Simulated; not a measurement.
## Ge₂SbO₄: competing structures

These are results of DFT PBE, scalar-relativistic, plane waves, PAW, not measurements. Settings: cutoff 420 eV, Γ-centred meshes spaced at most about 0.3 Å⁻¹, and about 0.25 Å⁻¹ or finer for metals (2π included), Gaussian smearing. No spin polarisation.

The zero of energy is the elements' standard structures at the same level (O₂ as a molecule); no fitted shifts are applied.

These are static total energies at zero pressure. The comparison covers the computed candidates alone. For metals, differences of a few meV/atom aren't resolved. Weakly bound directions are ill-defined at this level, which has no dispersion term (P-3m1, Cm, C2/m), and this can change margins and order among such cells. Spin–orbit coupling, which can matter for Sb, is left out. In P-3m1, P1, Cm, C2/m an odd number of electrons in the primitive cell allows no gap without spin; a larger cell or a magnetic state could open one. A magnetic state wasn't ruled out in cells without spin, among them P-3m1, P1, Cm, C2/m.

Invented guesses were relaxed alike, and ends that match in structure were merged. ΔE counts from the first row. Coordination counts O atoms around Ge and Sb (those within 1.25 times the shortest such distance or 1.15 times the sum of covalent radii, 1.27 where that leaves under three; a plus sign parts nearer from farther groups; the shortest distance is added where it exceeds 1.18 times the sum of covalent radii; a slash parts the counts of unlike sites). The ends were matched against large subsets of the Crystallography Open Database and the Materials Project, so a missing match doesn't prove that a structure is unreported.

| # | reached from | type and space group | atoms | Å³/atom | coordination | ΔE (meV/atom) | gap on mesh (eV) | in databases |
| --- | --- | --- | --- | --- | --- | --- | --- | --- |
| 1 | a cell proposed by chemical analogy | P-3m1 (No. 164) | 7 | 17.5 | Ge 6, Sb 6+6 from 4.6 Å | 0 | 0.00 | no match |
| 2 | SrAs2S4 type (P1) | P1 (No. 1) | 7 | 17.9 | Ge 3, Sb 2 | 37 | 0.00 | no match |
| 3 | VCr2Te4 type (Cm) | Cm (No. 8) | 7 | 14.4 | Ge 3/3+3, Sb 1 | 47 | 0.00 | no match |
| 4 | CoMo2S4 type (C2/m) | C2/m (No. 12) | 7 | 15.8 | Ge 3, Sb 6 | 54 | 0.00 | no match |
| 5 | a cell proposed by chemical analogy | Pbam (No. 55) | 14 | 16.1 | Ge 3, Sb 6 | 118 | 0.00 | no match |

The lowest: Space group P-3m1 (No. 164), trigonal, a = 2.955 Å, c = 16.245 Å. Ge has 6 O at 1.96 Å; Sb is surrounded by 6 Sb at 2.95 Å; O on its first site has 3 Ge at 1.96 Å; O on its second site has 3 Ge at 1.96 Å. Its energy over the elements is −1.15 eV/atom. Whether it is stable depends on the other phases of the system, which aren't compared here. An observed structure of this formula, if there is one, may be missing.

```cif
data_structure
_symmetry_space_group_name_H-M 'P-3m1'
_symmetry_Int_Tables_number 164
_cell_length_a 2.9547
_cell_length_b 2.9547
_cell_length_c 16.2447
_cell_angle_alpha 90.000
_cell_angle_beta 90.000
_cell_angle_gamma 120.000
_cell_volume 122.82
loop_
_atom_site_label
_atom_site_type_symbol
_atom_site_symmetry_multiplicity
_atom_site_Wyckoff_symbol
_atom_site_fract_x
_atom_site_fract_y
_atom_site_fract_z
_atom_site_occupancy
Ge1 Ge 2 d 0.33333 0.66667 0.32173 1
Sb1 Sb 1 a 0.00000 0.00000 0.00000 1
O1 O 2 d 0.66667 0.33333 0.26223 1
O2 O 2 c 0.00000 0.00000 0.38060 1
```

The second: Space group P1 (No. 1), triclinic, a = 4.742 Å, b = 5.218 Å, c = 5.467 Å, α = 88.7°, β = 85.6°, γ = 68.0°. Ge on its first site is surrounded by 3 O at 1.82–1.86 Å; around Ge on its second site lie 3 O at 1.81–1.84 Å and 1 Sb at 2.73 Å; around Sb lie 2 O at 1.99–2.05 Å and 1 Ge at 2.73 Å; around O on its first site lie 1 Ge at 1.81 Å and 1 Sb at 2.05 Å; 3 more sites not described. Counting O atoms around Ge and Sb, the first has Ge 6, Sb 6+6 from 4.6 Å and the second has Ge 3, Sb 2. The first holds Sb–Sb nets (shortest 2.95 Å); in the second the shortest Sb–Sb distance is 4.74 Å. Cells relaxed within their symmetry can be saddle points.

```yaml
crystal:
  lattice:
    - [4.74198, 0.00000, 0.00000]
    - [1.95579, 4.83775, 0.00000]
    - [0.42186, -0.04035, 5.45026]
  atoms:
    - { symbol: Ge, position: [0.52111, 0.01336, 0.46920] }
    - { symbol: Ge, position: [0.26169, 0.61053, 0.25088] }
    - { symbol: Sb, position: [0.73348, 0.50183, 0.89931] }
    - { symbol: O, position: [0.87899, 0.63933, 0.19433] }
    - { symbol: O, position: [0.56550, 0.89029, 0.78373] }
    - { symbol: O, position: [0.35717, 0.39355, 0.52613] }
    - { symbol: O, position: [0.18206, 0.95111, 0.37641] }
```

Some candidate types were left out of the draw beforehand, so a known form may be missing.
